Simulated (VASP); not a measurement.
## A VASP 6.6.1 single-point calculation on GeSe

INCAR

```
LASPH = .TRUE.
LWAVE = .FALSE.
ISIF = 2
IBRION = -1
PREC = Accurate
SIGMA = 0.2
NBANDS = 17
NSW = 0
ISMEAR = -1
GGA = PE
LREAL = .FALSE.
ENCUT = 520
EDIFF = 1E-7
NELM = 120
LCHARG = .FALSE.
```

KPOINTS

```
KPOINTS created by Atomic Simulation Environment
0
Gamma
8 8 8
0 0 0
```

POSCAR

```
Ge Se
 1.0000000000000000
     0.0000000000000000    2.8777897579000000    2.8777897579000000
     2.8777897579000000    0.0000000000000000    2.8777897579000000
     2.8777897579000000    2.8777897579000000    0.0000000000000000
 Ge  Se
   1   1
Cartesian
  0.0000000000000000  0.0000000000000000  0.0000000000000000
  2.8777897579000000  2.8777897579000000  2.8777897579000000
```

The recommended PBE PAW datasets give the neutral cell 20 valence electrons.

Command

```
mpirun -np 1 vasp_std
```

OSZICAR

```
N       E                     dE             d eps       ncg     rms          rms(c)
DAV:   1     0.118537161976E+03    0.11854E+03   -0.10186E+04  1076   0.237E+03
DAV:   2     0.623937156279E+01   -0.11230E+03   -0.10745E+03  1082   0.445E+02
DAV:   3    -0.817354592011E+01   -0.14413E+02   -0.14294E+02  1136   0.103E+02
DAV:   4    -0.855627484839E+01   -0.38273E+00   -0.38247E+00  1178   0.170E+01
DAV:   5    -0.856130208195E+01   -0.50272E-02   -0.50269E-02  1227   0.232E+00    0.277E+00
DAV:   6    -0.843467155293E+01    0.12663E+00   -0.35210E-01  1413   0.362E+00    0.163E+00
DAV:   7    -0.843669306898E+01   -0.20215E-02   -0.49525E-02  1118   0.109E+00    0.854E-01
DAV:   8    -0.843898421809E+01   -0.22911E-02   -0.71880E-03  1293   0.949E-01    0.138E-01
DAV:   9    -0.843876062565E+01    0.22359E-03   -0.12124E-03  1410   0.380E-01    0.436E-02
DAV:  10    -0.843881749770E+01   -0.56872E-04   -0.13005E-04  1183   0.836E-02    0.150E-02
DAV:  11    -0.843882012181E+01   -0.26241E-05   -0.16661E-05  1359   0.578E-02    0.276E-03
DAV:  12    -0.843882029582E+01   -0.17401E-06   -0.15620E-06  1316   0.164E-02    0.103E-03
DAV:  13    -0.843882015555E+01    0.14027E-06   -0.11405E-07   954   0.485E-03    0.336E-04
DAV:  14    -0.843882011350E+01    0.42053E-07   -0.24780E-08   771   0.129E-03
   1 F= -.84388201E+01 E0= -.84237177E+01  d E =-.302049E-01
```

From OUTCAR

```
k-points           NKPTS =     29   k-points in BZ     NKDIM =     29   number of bands    NBANDS=     17

   NELECT =      20.0000    total number of electrons

   dimension x,y,z NGX =    30 NGY =   30 NGZ =   30
   dimension x,y,z NGXF=    60 NGYF=   60 NGZF=   60

  energy-cutoff  :      520.00
  volume of cell :       47.67
      direct lattice vectors                 reciprocal lattice vectors
     0.000000000  2.877789758  2.877789758    -0.173744450  0.173744450  0.173744450
     2.877789758  0.000000000  2.877789758     0.173744450 -0.173744450  0.173744450
     2.877789758  2.877789758  0.000000000     0.173744450  0.173744450 -0.173744450

 k-points in reciprocal lattice and weights: KPOINTS created by Atomic Simulation Env
   0.00000000  0.00000000  0.00000000       0.002
   0.12500000  0.00000000  0.00000000       0.016
   0.25000000  0.00000000  0.00000000       0.016
   0.37500000  0.00000000  0.00000000       0.016
   0.50000000  0.00000000  0.00000000       0.008
   0.12500000  0.12500000  0.00000000       0.012
   0.25000000  0.12500000  0.00000000       0.047
   0.37500000  0.12500000  0.00000000       0.047
   ...

 E-fermi :   4.4758

 k-point     1 :       0.0000    0.0000    0.0000
  band No.  band energies     occupation
      1     -20.6957      2.00000
      2     -20.6957      2.00000
      3     -20.6946      2.00000
      4     -20.6946      2.00000
      5     -20.6946      2.00000
      6      -9.8825      2.00000
      7      -1.3272      2.00000
      8       2.3453      1.99995
      9       2.3453      1.99995
     10       2.3453      1.99995
     11       8.3092      0.00000
     12       8.3092      0.00000
     13       8.3092      0.00000
     14      10.5962      0.00000
     15      10.5962      0.00000
     16      10.5962      0.00000
     17      12.8160      0.00000

 k-point     2 :       0.1250    0.0000    0.0000
  band No.  band energies     occupation
      1     -20.6959      2.00000
      2     -20.6959      2.00000
      3     -20.6945      2.00000
      4     -20.6942      2.00000
      5     -20.6942      2.00000
      6      -9.7452      2.00000
      7      -1.8973      2.00000
      8       2.3579      1.99995
      9       2.3579      1.99995
     10       2.6967      1.99973
     11       7.6044      0.00000
     12       7.6165      0.00000
     13       7.6165      0.00000
     14      10.5820      0.00000
     15      10.9835      0.00000
     16      10.9835      0.00000
     17      13.8691      0.00000

 k-point     3 :       0.2500    0.0000    0.0000
  band No.  band energies     occupation
      1     -20.6967      2.00000
      2     -20.6967      2.00000
      3     -20.6942      2.00000
      4     -20.6929      2.00000
      5     -20.6929      2.00000
      6      -9.3649      2.00000
      7      -3.0667      2.00000
      8       2.4147      1.99993
      9       2.4147      1.99993
     10       3.3003      1.99441
     11       6.3808      0.00015
     12       6.4535      0.00010
     13       6.4535      0.00010
     14      11.0365      0.00000
     15      12.0677      0.00000
     16      12.0677      0.00000
     17      16.1482      0.00000

 ...

  Total       -0.7567742     -0.7567742     -0.7567742      0.0000000      0.0000000     -0.0000000
  in kB      -25.4372245    -25.4372245    -25.4372245      0.0000000      0.0000000     -0.0000000
  external PRESSURE =     -25.4372245 kB  Pullay stress =       0.0000000 kB

 POSITION                                       TOTAL-FORCE (eV/Angst)
 -----------------------------------------------------------------------------------
      0.00000      0.00000      0.00000        -0.000000      0.000000     -0.000000
      2.87779      2.87779      2.87779         0.000000      0.000000      0.000000
 -----------------------------------------------------------------------------------
    total drift:                               -0.000000      0.000000      0.000000

  FREE ENERGIE OF THE ION-ELECTRON SYSTEM (eV)
  ---------------------------------------------------
  free  energy   TOTEN  =        -8.4388201135 eV

  energy  without entropy=       -8.4086151878  energy(sigma->0) =       -8.42371765
```

It converged. Results: gap between bands v and c on the k mesh 0.09 eV; least direct gap on the k mesh 0.09 eV; pressure -2.5 GPa. Band v is the last that the valence electrons fill when counted band by band, and c is the next.

On sound settings PBE gives a gap of 0.09 eV on its mesh and a pressure of -2.5 GPa for the intended cell.

The run took about 29 s on one core of a shared host (Intel Xeon Platinum 8488C) and held 0.18 GiB at most.
